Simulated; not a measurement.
# BaTiS₂: reading a single point

```
Ti Ba S
1.0
     3.57461    5.80325    0.00000
     3.57461   -5.80325    0.00000
     2.01647    0.00000   -4.99093
Ti Ba S
2 2 4
Direct
  0.00000 0.00000 0.75000
  0.00000 0.00000 0.25000
  0.35500 0.64500 0.75000
  0.64500 0.35500 0.25000
  0.31200 0.10600 0.90000
  0.89400 0.68800 0.60000
  0.68800 0.89400 0.10000
  0.10600 0.31200 0.40000
```

Single point with r2SCAN, no spin polarisation. Cutoff 500 eV, PAW datasets, 5×5×6 Γ-centred k mesh, fermi-dirac filling (width 0.1 eV).

(1) Where is the largest force?

(2) Is it stable against the elements?

(3) What happens at the Fermi level?

(4) Which element gives electrons and which takes them?

Origin: a known structure type with other elements, at an estimated volume, so it need not be a known compound. Caveats: many states at the Fermi level without spin polarisation, so a magnetic state may lie lower; atoms or cell far from equilibrium.

Answers

(1) The largest is on S7 (and as large on other atoms): 1.87 eV/Å, components (-1.15, -1.14, -0.94). It makes 158° with the line to a nearest neighbour, Ti1 at 2.26 Å, pointing away from it.

(2) -1.72 eV an atom against the elements' usual phases (free molecules for gases, crystals otherwise, with no correction for O₂ or N₂), so it is bound against them; other compounds may still compete. Relaxing would lower it.

(3) It is a metal, with about 5.6 states/eV a cell as the mean within 0.25 eV of the Fermi level.

(4) Bader charges in e: Ba +1.41, Ti +1.37, S -1.39. In the mean Ba gives up most and S takes most.

The run behind this (8 atoms in its input) took 2.1 min of wall time on one thread (processor not recorded). The program was a development build.
